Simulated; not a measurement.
An input:

```yaml
crystal:
  lattice:
    - [3.9283550717, 0.0, 0.0]
    - [0.0, 3.9283550717, 0.0]
    - [0.0, 0.0, 3.9283550717]
  atoms:
    - { symbol: Tb, position: [0.0, 0.0, 1.0], spin: 5.905 }
    - { symbol: Tb, position: [0.5, 0.5, 0.5], spin: -5.905 }
hamiltonian:
  xc: pbesol
  pseudopotentials:
    kind: paw
    paw:
      Tb: "pseudopotentials/Tb.paw"
basis:
  ecutwfc: 420
  fft_grid_basis: typed
kpoints:
  mp_grid: { grid: [11, 11, 11], shift: [0, 0, 0] }
magnetization:
  spin_polarized: true
scf:
  occupations: { method: fermi_dirac, width: 0.05 }
```

Terminal output

```
Warning: the record states the generating functional pbe (its physics header spells it `PBE`), which answers neither for hamiltonian.xc's functional nor for the pbesol family's — results may be inconsistent (PPs are generated against a specific XC)
Engine: dft, x86_64-unknown-linux-gnu
Pseudopotentials: kind: paw
Pseudopotential: Tb, paw, valence charge 19, recommended cutoff 420 eV (normal) 
Functional definition: PBEsol
  exchange = pbesol_x
  correlation = pbesol_c
Crystal: 2 atoms, lattice volume = 60.622 Å³
Basis set: ecut = 420 eV, 1213 PW (Γ)
Bands: 30, of which v1, the nominal top of the filled ones, is band 19 counted from 1 (18 counted from 0)
Symmetry: 48 space group operations
Space group: Pm-3m (ITA 221), of the structure as read, at distance tolerance 3.9e-5 Å
Magnetic group: BNS 221.97 (UNI 1599), of the structure as read, at distance tolerance 3.9e-5 Å
k-points: 56 of 1331
Non-local potential: Tb, projectors of the file, l = 0: 3, l = 1: 2, l = 2: 2, l = 3: 3
PAW form: soft (Blöchl's): semilocal exchange-correlation on the pseudo side does not see the compensation charge
PAW frozen core: Tb, regenerated for the run's functional, and the local potential with it (the file was generated under x = pbe(κ = 0.804, μ = 0.2195149727645171), c = pbe(β = 0.06672455060314922))
PAW one-centre angular grid: Tb, 590 points (default); XC on 64 Gauss nodes
Initial density: superposition of atomic densities (chi_scale 0.1, normalization cell)
Starting moments: Σ|m| = 11.81 μB on 2 of 2 sites
Starting magnetic order: antiferromagnet; a translation exchanges its spin sublattices: spin-degenerate at every k-point
Initial wavefunctions: pseudopotential atomic-orbital guess
Functional: x = pbesol(κ = 0.804, μ = 0.12345679012345678), c = pbesol(β = 0.046)
SCF iter   1: F=—  HF=-19676.893619 eV  |F-HF|=—  |Δ(HF+E_count)|=         —  Δρ=2.40e-2 (↑2.40e-2 ↓2.40e-2)  dr2=7.40e-1  dr2_m=1.31e-1  M=-0.000 μB ∫|m|=11.672 μB  β_m=0.30  ethr=3.10e-3  ⟨swp⟩=5.9  Hψ=13793  notcnv=0
Mixer restart at iter 1: flushing history
spin=Collinear: Kerker preconditioning applied to the charge; magnetization (m = ρ↑ − ρ↓) channel mixes plain (no charge-response kernel on spin).
SCF iter   2: F=—  HF=-19675.800639 eV  |F-HF|=—  |Δ(HF+E_count)|=    1.09e0  Δρ=1.83e-2 (↑1.83e-2 ↓1.83e-2)  dr2=3.50e-1  dr2_m=1.07e-1  M=0.000 μB ∫|m|=11.713 μB  β_m=0.60  ethr=1.95e-3  ⟨swp⟩=3.8  Hψ=6784  notcnv=0  defer=26
SCF iter   3: F=—  HF=-19675.791558 eV  |F-HF|=—  |Δ(HF+E_count)|=   9.08e-3  Δρ=1.33e-2 (↑1.33e-2 ↓1.33e-2)  dr2=3.20e-1  dr2_m=1.87e-2  M=-0.000 μB ∫|m|=11.910 μB  β_m=0.54  ethr=9.20e-4  ⟨swp⟩=3.8  Hψ=7441  notcnv=0  defer=26
SCF iter   4: F=—  HF=-19674.088463 eV  |F-HF|=—  |Δ(HF+E_count)|=    1.70e0  Δρ=2.86e-3 (↑2.86e-3 ↓2.85e-3)  dr2=9.86e-3  dr2_m=2.70e-3  M=-0.000 μB ∫|m|=11.999 μB  β_m=0.77  ethr=8.41e-4  ⟨swp⟩=3.3  Hψ=8145  notcnv=0  defer=15
...
SCF iter  17: F=—  HF=-19674.056751 eV  |F-HF|=—  |Δ(HF+E_count)|=   5.25e-8  Δρ=3.34e-6 (↑3.34e-6 ↓2.47e-6)  dr2=1.00e-8  dr2_m=2.22e-9  M=-0.000 μB ∫|m|=11.995 μB  β_m=0.99  ethr=2.22e-11  ⟨swp⟩=2.1  Hψ=5900  notcnv=0  defer=24
SCF iter  18: F=—  HF=-19674.056751 eV  |F-HF|=—  |Δ(HF+E_count)|=   9.34e-9  Δρ=1.04e-6 (↑1.04e-6 ↓7.78e-7)  dr2=6.93e-10  dr2_m=2.31e-10  M=-0.000 μB ∫|m|=11.995 μB  β_m=1.00  ethr=2.22e-11  ⟨swp⟩=2.0  Hψ=6059  notcnv=0  defer=24
SCF iter  19: F=-19674.056751 eV  HF=-19674.056751 eV  |F-HF|=1.01e-7  |Δ(HF+E_count)|=   3.02e-9  Δρ=1.12e-5 (↑1.12e-5 ↓5.52e-6)  dr2=9.76e-8  dr2_m=2.16e-8  M=-0.000 μB ∫|m|=11.995 μB  ethr=1.82e-12  ⟨swp⟩=1.6  Hψ=10354  notcnv=0
SCF 1 converged in 19 iterations: F = -19674.056751 eV  dr2 = 9.76e-8
Symmetry: 24 space group operations
k-points: 76 of 1331
Initial density: read from a saved state, or passed on in memory by an earlier SCF of this step, an earlier step, the calling program or the single point that the run made first
Starting moments: Σ|m| = 11.81 μB on 2 of 2 sites; this step starts from the density that it was given
Initial wavefunctions: those read from a saved state, or passed on in memory by an earlier step or the calling program
the translation (0.5, 0.5, 0.5) carries every atom to within crystal.symmetry.tolerance of an atom of its element with the starting moment reversed, but both spin channels are solved: the run starts from a saved state that isn't shown to keep it, or this solve from the single point that its walk made first
iter 1 solved again at ethr=2.57e-10 eV; its pass at ethr=2.63e-6 eV (dr2=9.76e-8 eV) is discarded
SCF iter   1: F=—  HF=-19674.056751 eV  |F-HF|=—  |Δ(HF+E_count)|=         —  Δρ=1.12e-5 (↑1.12e-5 ↓5.52e-6)  dr2=9.76e-8  dr2_m=2.16e-8  M=-0.000 μB ∫|m|=11.995 μB  ethr=2.57e-10  ⟨swp⟩=1.0  Hψ=24070  notcnv=0
spin=Collinear: Kerker preconditioning applied to the charge; magnetization (m = ρ↑ − ρ↓) channel mixes plain (no charge-response kernel on spin).
SCF iter   2: F=—  HF=-19674.056281 eV  |F-HF|=—  |Δ(HF+E_count)|=   4.70e-4  Δρ=1.35e-4 (↑1.35e-4 ↓1.31e-4)  dr2=1.24e-5  dr2_m=5.34e-6  M=-0.002 μB ∫|m|=11.992 μB  ethr=2.63e-6  ⟨swp⟩=1.0  Hψ=19933  notcnv=0
SCF iter   3: F=—  HF=-19674.056751 eV  |F-HF|=—  |Δ(HF+E_count)|=   4.70e-4  Δρ=7.50e-5 (↑7.50e-5 ↓1.52e-5)  dr2=3.44e-6  dr2_m=8.15e-7  M=0.001 μB ∫|m|=11.994 μB  ethr=1.78e-7  ⟨swp⟩=1.0  Hψ=9728  notcnv=0
SCF iter   4: F=—  HF=-19674.056751 eV  |F-HF|=—  |Δ(HF+E_count)|=   4.87e-8  Δρ=7.71e-6 (↑7.71e-6 ↓6.57e-6)  dr2=6.83e-8  dr2_m=1.43e-8  M=0.000 μB ∫|m|=11.995 μB  ethr=2.63e-10  ⟨swp⟩=1.0  Hψ=9728  notcnv=0
SCF iter   5: F=-19674.056751 eV  HF=-19674.056751 eV  |F-HF|=2.51e-8  |Δ(HF+E_count)|=  2.15e-10  Δρ=4.79e-6 (↑4.79e-6 ↓3.60e-6)  dr2=2.37e-8  dr2_m=4.88e-9  M=-0.000 μB ∫|m|=11.995 μB  ethr=2.63e-10  ⟨swp⟩=1.0  Hψ=9728  notcnv=0
an SCF along what the orbitals of the run's state read of its open shells (or to have them read: on a GPU, or by another smearing), with 24 of the crystal's symmetry operations given up (76 k-points in place of 56), reached no lower state that the run goes on to. This is no proof of a minimum
SCF converged after 19 iterations
Magnetization: -0.0002 μB (18.9999 up, 19.0001 down)
Absolute magnetization: 11.9949 μB (∫|ρ↑−ρ↓|, with the PAW one-centre terms)
Spin contamination: 5.5635 ħ² per cell (⟨S²⟩ above its minimum at these occupations)
Per-site moments (μB) at R_I (Å): [(5.90469982990895, 1.4033478059607765), (-5.9048586659699644, 1.4033478059607765)]
Free energy (F): -19674.056751 eV
Harris-Foulkes:  -19674.056751 eV  (|F-HF|=1.01e-7)
Internal energy: -19673.900277 eV  (E = F + TS)
E sigma→0 (E₀):  -19673.978514 eV
Entropy (-TS):   -0.156474 eV (-78.237 meV/atom)
Fermi energy:    13.170243 eV
--- Per-component energies (eV) ---
  E_band       = -5.899251
  E_kinetic    = 707.245674
  E_local      = -5542.540065  (includes V_loc(G=0)·N_el)
  E_nonlocal   = 1338.147882
  E_hartree    = 2235.542192
  E_xc         = -375.296127
  E_vxc        = -408.412606  (∫ρ·V_xc dr)
  E_paw        = -13222.789871  (= ΣΔE_a)
  E_vpaw       = -571.432337  (= ΣTr[D̂ρ^β])
  E_aug_tail   = -0.000009  (compensation charges beyond the density's cutoff)
  E_ewald      = -4815.686225
  E_core_change = 1.476272  (= ΣΔE_core)
  E_smearing   = -0.156474  (= −TS)
  E_closure    = -0.000000  (closes the sum)
  Σ components = -19674.056751   (vs F -19674.056751, Δ=0.00e0)
```

Command:

```sh
dft run input.yaml --threads 4 --pin off --max-ram 8192MiB --backend cpu --events-out ev --progress --plain --runs-dir out
```

On 4 threads of Intel(R) Xeon(R) Processor @ 2.50GHz (Skylake/Cascade Lake) (shared host) this took about 180 s of wall time and 290 s of CPU time, with 0.98 GiB at the peak.

Open f shells have many self-consistent states, so the state found may not be the lowest.
